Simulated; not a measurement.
An input:

```yaml
crystal:
  lattice:
    - [0.0, 2.5685639437, 2.5685639437]
    - [2.5685639437, 0.0, 2.5685639437]
    - [2.5685639437, 2.5685639437, 0.0]
  atoms:
    - { symbol: Ni, position: [0.125, 0.125, 0.125], spin: 0.83 }
    - { symbol: Ni, position: [0.875, 0.875, 0.875], spin: 0.83 }
hamiltonian:
  xc: pbesol
  pseudopotentials:
    kind: paw
    paw:
      Ni: "pseudopotentials/Ni.paw"
basis:
  ecutwfc: 420
  fft_grid_basis: typed
kpoints:
  mp_grid: { grid: [12, 12, 12], shift: [0, 0, 0] }
magnetization:
  spin_polarized: true
scf:
  occupations: { method: fermi_dirac, width: 0.05 }
  lower_state_search: "off"
output:
  stress: true
```

and its output:

```
Warning: the record states the generating functional pbe (its physics header spells it `PBE`), which answers neither for hamiltonian.xc's functional nor for the pbesol family's — results may be inconsistent (PPs are generated against a specific XC)
Engine: dft, aarch64-unknown-linux-gnu
Pseudopotentials: kind: paw
Pseudopotential: Ni, paw, valence charge 18, recommended cutoff 420 eV (normal) 
Functional definition: PBEsol
  exchange = pbesol_x
  correlation = pbesol_c
Crystal: 2 atoms, lattice volume = 33.892 Å³
Basis set: ecut = 420 eV, 645 PW (Γ)
Bands: 23, of which v1, the nominal top of the filled ones, is band 18 counted from 1 (17 counted from 0)
Symmetry: 48 space group operations
Space group: Fd-3m (ITA 227), of the structure as read, at distance tolerance 3.2e-5 Å
Magnetic group: BNS 227.128 (UNI 1630), of the structure as read, at distance tolerance 3.2e-5 Å
k-points: 72 of 1728
Non-local potential: Ni, projectors of the file, l = 0: 3, l = 1: 2, l = 2: 3, l = 3: 1
PAW form: soft (Blöchl's): semilocal exchange-correlation on the pseudo side does not see the compensation charge
PAW frozen core: Ni, regenerated for the run's functional, and the local potential with it (the file was generated under x = pbe(κ = 0.804, μ = 0.2195149727645171), c = pbe(β = 0.06672455060314922))
PAW one-centre angular grid: Ni, 590 points (default); XC on 64 Gauss nodes
Initial density: superposition of atomic densities (chi_scale 0.1, normalization cell)
Starting moments: Σ|m| = 1.66 μB on 2 of 2 sites
Initial wavefunctions: pseudopotential atomic-orbital guess
Functional: x = pbesol(κ = 0.804, μ = 0.12345679012345678), c = pbesol(β = 0.046)
SCF iter   1: F=—  HF=-11607.627969 eV  |F-HF|=—  |Δ(HF+E_count)|=         —  Δρ=5.57e-2 (↑5.29e-2 ↓5.57e-2)  dr2=3.02e0  dr2_m=1.00e-2  M=1.374 μB ∫|m|=1.403 μB  β_m=0.30  ethr=3.10e-3  ⟨swp⟩=5.6  Hψ=12835  notcnv=0
spin=Collinear: Kerker preconditioning applied to the charge; magnetization (m = ρ↑ − ρ↓) channel mixes plain (no charge-response kernel on spin).
SCF iter   2: F=—  HF=-11607.323766 eV  |F-HF|=—  |Δ(HF+E_count)|=   3.04e-1  Δρ=1.66e-2 (↑1.66e-2 ↓1.59e-2)  dr2=3.10e-1  dr2_m=2.74e-2  M=1.497 μB ∫|m|=1.566 μB  β_m=1.00  ethr=3.10e-3  ⟨swp⟩=2.1  Hψ=6434  notcnv=0  defer=12
SCF iter   3: F=—  HF=-11607.263982 eV  |F-HF|=—  |Δ(HF+E_count)|=   5.98e-2  Δρ=1.33e-2 (↑1.33e-2 ↓1.05e-2)  dr2=2.61e-1  dr2_m=2.55e-3  M=1.485 μB ∫|m|=1.617 μB  β_m=1.00  ethr=8.61e-4  ⟨swp⟩=2.0  Hψ=4257  notcnv=0  defer=12
SCF iter   4: F=—  HF=-11607.157941 eV  |F-HF|=—  |Δ(HF+E_count)|=   1.06e-1  Δρ=1.48e-2 (↑4.51e-3 ↓1.48e-2)  dr2=5.78e-2  dr2_m=1.10e-2  M=1.559 μB ∫|m|=1.715 μB  β_m=1.00  ethr=7.25e-4  ⟨swp⟩=3.0  Hψ=5766  notcnv=0  defer=12
SCF iter   5: F=—  HF=-11607.173266 eV  |F-HF|=—  |Δ(HF+E_count)|=   1.53e-2  Δρ=8.63e-3 (↑5.78e-3 ↓8.63e-3)  dr2=3.78e-2  dr2_m=7.67e-4  M=1.574 μB ∫|m|=1.741 μB  β_m=1.00  ethr=1.61e-4  ⟨swp⟩=2.0  Hψ=4628  notcnv=0  defer=12
SCF iter   6: F=—  HF=-11607.182414 eV  |F-HF|=—  |Δ(HF+E_count)|=   9.15e-3  Δρ=2.19e-3 (↑2.19e-3 ↓1.85e-3)  dr2=1.99e-3  dr2_m=2.92e-5  M=1.570 μB ∫|m|=1.745 μB  β_m=0.30  ethr=1.05e-4  ⟨swp⟩=2.0  Hψ=5427  notcnv=0  defer=12
Mixer restart at iter 6: flushing history
spin-set hold released at iteration 6 (site moments contracting): the magnetisation degrees of freedom join the quasi-Newton model from the next iteration; the mixer history was flushed
SCF iter   7: F=—  HF=-11607.189313 eV  |F-HF|=—  |Δ(HF+E_count)|=   6.90e-3  Δρ=1.72e-3 (↑1.72e-3 ↓8.57e-4)  dr2=5.79e-4  dr2_m=2.31e-4  M=1.577 μB ∫|m|=1.756 μB  β_m=0.65  ethr=5.53e-6  ⟨swp⟩=2.0  Hψ=5026  notcnv=0  defer=12
SCF iter   8: F=—  HF=-11607.198469 eV  |F-HF|=—  |Δ(HF+E_count)|=   9.16e-3  Δρ=3.71e-3 (↑3.71e-3 ↓3.01e-3)  dr2=8.93e-3  dr2_m=4.26e-5  M=1.580 μB ∫|m|=1.773 μB  β_m=0.54  ethr=1.61e-6  ⟨swp⟩=2.0  Hψ=6095  notcnv=0  defer=12
SCF iter   9: F=—  HF=-11607.197004 eV  |F-HF|=—  |Δ(HF+E_count)|=   1.46e-3  Δρ=1.25e-3 (↑9.39e-4 ↓1.25e-3)  dr2=5.16e-5  dr2_m=3.56e-4  M=1.597 μB ∫|m|=1.791 μB  β_m=0.76  ethr=1.61e-6  ⟨swp⟩=2.0  Hψ=6589  notcnv=0  defer=12
SCF iter  10: F=—  HF=-11607.197195 eV  |F-HF|=—  |Δ(HF+E_count)|=   1.91e-4  Δρ=1.19e-3 (↑2.91e-4 ↓1.19e-3)  dr2=3.73e-4  dr2_m=6.93e-5  M=1.602 μB ∫|m|=1.799 μB  β_m=0.76  ethr=1.43e-7  ⟨swp⟩=2.0  Hψ=6095  notcnv=0  defer=12
SCF iter  11: F=—  HF=-11607.197158 eV  |F-HF|=—  |Δ(HF+E_count)|=   3.72e-5  Δρ=1.16e-4 (↑7.45e-5 ↓1.16e-4)  dr2=8.00e-6  dr2_m=1.40e-7  M=1.601 μB ∫|m|=1.800 μB  β_m=0.74  ethr=1.43e-7  ⟨swp⟩=2.5  Hψ=6372  notcnv=0  defer=12
SCF iter  12: F=—  HF=-11607.197158 eV  |F-HF|=—  |Δ(HF+E_count)|=   5.23e-7  Δρ=4.07e-5 (↑1.83e-5 ↓4.07e-5)  dr2=5.91e-7  dr2_m=5.78e-8  M=1.600 μB ∫|m|=1.799 μB  β_m=0.87  ethr=2.22e-8  ⟨swp⟩=2.1  Hψ=4650  notcnv=0  defer=12
SCF iter  13: F=-11607.197158 eV  HF=-11607.197158 eV  |F-HF|=2.48e-8  |Δ(HF+E_count)|=   1.47e-7  Δρ=9.15e-6 (↑6.12e-6 ↓9.15e-6)  dr2=6.52e-8  dr2_m=1.35e-9  M=1.600 μB ∫|m|=1.799 μB  ethr=2.78e-10  ⟨swp⟩=3.0  Hψ=11968  notcnv=0
SCF 1 converged in 13 iterations: F = -11607.197158 eV  dr2 = 6.52e-8
SCF converged after 13 iterations
Magnetization: 1.6004 μB (18.8002 up, 17.1998 down)
Absolute magnetization: 1.8005 μB (∫|ρ↑−ρ↓|, with the PAW one-centre terms)
Spin contamination: 0.0221 ħ² per cell (⟨S²⟩ above its minimum at these occupations)
Per-site moments (μB) at R_I (Å): [(0.8404129890760826, 0.9175821709266885), (0.8404129890760828, 0.9175821709266885)]
Free energy (F): -11607.197158 eV
Harris-Foulkes:  -11607.197158 eV  (|F-HF|=2.48e-8)
Internal energy: -11607.166639 eV  (E = F + TS)
E sigma→0 (E₀):  -11607.181898 eV
Entropy (-TS):   -0.030519 eV (-15.260 meV/atom)
Fermi energy:    9.933264 eV
--- Per-component energies (eV) ---
  E_band       = -858.785452
  E_kinetic    = 562.178104
  E_local      = -8964.027964  (includes V_loc(G=0)·N_el)
  E_nonlocal   = 1279.959404
  E_hartree    = 3766.159625
  E_xc         = -164.413591
  E_vxc        = -212.616372  (∫ρ·V_xc dr)
  E_paw        = -3195.185068  (= ΣΔE_a)
  E_vpaw       = -1056.570817  (= ΣTr[D̂ρ^β])
  E_aug_tail   = 0.001200  (compensation charges beyond the density's cutoff)
  E_ewald      = -4892.232927
  E_core_change = 0.394578  (= ΣΔE_core)
  E_smearing   = -0.030519  (= −TS)
  E_closure    = -0.000000  (closes the sum)
  Σ components = -11607.197158   (vs F -11607.197158, Δ=0.00e0)
--- Stress (GPa, compression-positive) ---
       -6.860687       0.000000      -0.000000
        0.000000      -6.860687       0.000000
        0.000000       0.000000      -6.860687
  P = ⅓ Tr σ = -6.8607 GPa (-68.607 kbar)
```

Time and hardware: the PBEsol equation of state behind this (2 atoms in its input) took 4.2 s (wall time) on 2 threads of Arm Neoverse V1. The host was shared, and the program was a development build.
